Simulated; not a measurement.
Orderings of Si3B on the diamond lattice

Level of theory: DFT PBE, scalar-relativistic, plane waves, PAW. All cells share a 420 eV cutoff and Γ-centred k meshes spaced at most about 0.3 Å⁻¹ (about 0.25 or finer for metals, 2π included). No spin polarisation.

These are static total energies at zero pressure. Each row is a relaxed arrangement of Si and B on shared sites of the diamond type. The column n gives the unlike atoms among the 4 nearest shared sites, averaged over those sites; energies count from the lowest row.

```tsv
row	space group	source	atoms	n (of 4)	V (Å³/atom)	gap on mesh (eV)	ΔE (meV/atom)
1	R-3m (No. 166)	invented	8	1.50	16.55	0	136
2	P-4m2 (No. 115)	invented	4	2.00	16.00	0	?
3	Pmmn (No. 59)	invented	8	2.00	16.16	0	0
```

The cell of row 2:

```
Si B
1.0
     3.42693    0.00000    0.00000
     0.00000    3.42693    0.00000
     0.00000    0.00000    5.45108
Si B
3 1
Direct
  0.50000 0.00000 0.80449
  0.50000 0.50000 0.50000
  0.00000 0.50000 0.19551
  0.00000 0.00000 0.00000
```

Question: Estimate the missing energy, and say where the row ranks.

Answer: 23 meV/atom, above row 3 and below row 1. The energy falls with n on the whole, though n alone doesn't fix it. Rows 2 and 3 share n and still differ by 23 meV/atom, so farther pairs, strain or a change of electronic state count too. Row 2: Si on a site of symmetry 2mm has 2 B at 2.02 Å and 2 Si at 2.39 Å; Si on a site of symmetry -4m2 is surrounded by 4 Si at 2.39 Å; around B lie 4 Si at 2.02 Å.

The k mesh leaves some 4 meV/atom of noise in the energy of each metallic cell. The one arrangement computed on the fcc type lies 0.80 eV/atom higher than the lowest row. Only small cells were tried. Some structure types and database cells were kept out of the candidates from the start, so a known form may be missing.

The composition allows every boron to be surrounded by silicon alone, and rows 2 and 3 both achieve this. In row 1, n = 1.50 means that each boron has on average one boron neighbour, and this arrangement lies highest by a wide margin. The penalty probably combines size and electron count: a short B-B bond fits poorly into a framework set by the larger silicon, and it places two electron-deficient atoms side by side. With only one row containing such contacts, the two effects can't be separated. Nor does compactness set the order, since row 2 has the smallest volume but not the lowest energy.

The zero gaps fit simple valence counting. Trivalent boron leaves the bonding states of a four-connected network short of electrons, so holes remain at the top of the valence band in all three orderings. The ranking doesn't establish Si3B as a stable compound: boron dissolves only sparingly in silicon, and separation into silicon and boron-rich borides with icosahedral clusters is the natural competitor.
